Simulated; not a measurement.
**Quadrupolar parameters in InP3 under strain**

The cell is an entry of the Crystallography Open Database (COD), relaxed with PBE at fixed cell and then changed (z stretched by 3 %, ions relaxed).

```xyz
8
Lattice="3.7245 2.1503 3.3939 -3.7245 2.1503 3.3939 0.0000 -4.3007 3.3939" Properties=species:S:1:pos:R:3 pbc="T T T"
In    0.0000    0.0000    2.7572
In    0.0000    0.0000    7.4243
P     2.0570   -1.1876    6.2404
P     0.0000    2.3752    6.2404
P    -2.0570   -1.1876    6.2404
P    -2.0570    1.1876    3.9411
P     2.0570    1.1876    3.9411
P     0.0000   -2.3752    3.9411
```

Sites (sets of like atoms) are named by element and the number of their first atom in this list.

All values are calculated (DFT, PBE, plane waves and PAW, scalar-relativistic, 420 eV cutoff, Γ-centred 9×9×9 k-points, Fermi–Dirac smearing 0.05 eV), not measured.

Conventions: |V_zz| ≥ |V_yy| ≥ |V_xx|, η = (V_xx − V_yy)/V_zz, C_Q = eQV_zz/h. Directions are in the Cartesian axes of the cell vectors above, for the atom listed; none is given where the gradient is under 0.02 or η is above 0.95.

Q: What field gradients does the calculation give at each kind of site?

A: 

```json
{"site": "In", "first atom": "1", "first shell": "6 P at 2.65–2.93 Å", "V_zz (10²¹ V/m²)": "5.51", "η": "0.00", "direction of V_zz (x, y, z)": "0.00 0.00 1.00"}
{"site": "P", "first atom": "3", "first shell": "2 P at 2.21 Å, 1 In at 2.65 Å; also 1 In at 2.93 Å", "V_zz (10²¹ V/m²)": "-4.43", "η": "0.98", "direction of V_zz (x, y, z)": "–"}
```

An axis of threefold or higher order runs through In, so V_zz lies along it and η is zero. The structure holds P–P bonds (2.21 Å).

With no gap above 0.1 eV, as in a metal, the gradients can converge slowly in k. Without spin–orbit coupling (the program notes it for In) the gradients can shift by some per cent, and by up to a factor of two, as the program warns. Where η is near 1 the sign of V_zz means little.

The run behind this (8 atoms in its input) took 78 s of wall time on one thread of Intel Xeon Platinum 8488C (Sapphire Rapids), with a peak memory of 0.78 GiB. The command was `dft run input.yaml --threads 1 --pin off --max-ram 3072MiB --backend cpu --events-out ev --progress --plain --runs-dir out`. The host was shared, and the program was a development build.
